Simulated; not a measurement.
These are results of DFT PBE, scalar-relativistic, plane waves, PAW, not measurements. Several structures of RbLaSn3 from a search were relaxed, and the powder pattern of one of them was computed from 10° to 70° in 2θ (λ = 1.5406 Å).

Cu Kα1 powder pattern (kinematic, no thermal factors).
2θ (°) (relative intensity): 12.14 (15), 17.04 (10), 18.84 (12), 22.47 (1), 24.41 (4), 25.51 (2), 28.34 (100), 29.93 (28), 31.02 (21), 34.48 (32), 35.60 (51), 36.68 (2), 36.98 (8), 38.21 (24), 39.57 (4), 40.23 (2), 40.98 (6), 41.82 (7), 42.11 (2), 42.70 (2), 45.46 (6), 45.86 (1), 47.05 (13), 49.27 (14), 50.03 (8), 51.45 (6), 52.40 (19), 54.00 (1), 54.23 (5), 55.27 (6), 57.27 (4), 58.07 (13), 58.62 (1), 58.97 (4), 62.18 (8), 62.49 (10), 63.15 (10), 64.62 (2), 64.65 (7), 65.86 (6), 66.19 (1), 67.38 (8), 69.51 (2), 69.90 (15)

Question: Which structure gives it?
A.

```
Rb La Sn
1.0
     5.30641    0.00000    0.00000
     0.00000    5.30641    0.00000
     0.00000    0.00000    6.75418
Rb La Sn
1 1 3
Direct
  0.50000 0.50000 0.65357
  0.00000 0.00000 0.94288
  0.50000 0.00000 0.21608
  0.00000 0.50000 0.21608
  0.00000 0.00000 0.45011
```

B.

```
Rb La Sn
1.0
     4.70723    0.00000    0.00000
     0.00000    5.19887    0.00000
     0.00000    0.00000    7.28634
Rb La Sn
1 1 3
Direct
  0.00000 0.50000 0.50000
  0.50000 0.50000 0.00000
  0.50000 0.00000 0.71372
  0.50000 0.00000 0.28628
  0.00000 0.00000 0.00000
```

C.

```
Rb La Sn
1.0
     7.63119    0.00000    0.00000
    -3.81560    6.60881    0.00000
     0.00000    0.00000    7.63127
Rb La Sn
2 2 6
Cartesian
  0.0000 4.4059 5.7234
  3.8156 2.2029 1.9078
  0.0000 0.0000 3.8156
  0.0000 0.0000 0.0000
  0.0000 2.7312 1.9078
  2.3653 1.3656 5.7234
  5.2659 1.3656 5.7234
  3.8156 3.8776 5.7234
  1.4503 5.2432 1.9078
  -1.4503 5.2432 1.9078
```

Answer: B. Its strongest line, at 2θ = 28.34°, has d = λ/(2 sin θ) = 3.147 Å and is the (1 1 1) reflection of the conventional Pmmm cell with a = 4.707 Å, b = 5.199 Å, c = 7.286 Å. The others have their strongest lines at 27.2° (P4mm); 35.9° (P6_3/mmc). In energy it is the lowest of those shown.

These are computed cells and needn't be stable.

Cost: 3 of the runs behind this (PBE cell relaxation; inputs of 5 to 10 atoms) took 6.7 to 7.1 min of wall time each, on one thread of Intel Xeon at 2.5 GHz (Skylake/Cascade Lake). Launch command: `dft run input.yaml --threads 1 --pin off --max-ram 2560MiB --backend cpu --events-out ev --progress --plain --runs-dir out`. The hosts were shared, and the program was a development build.
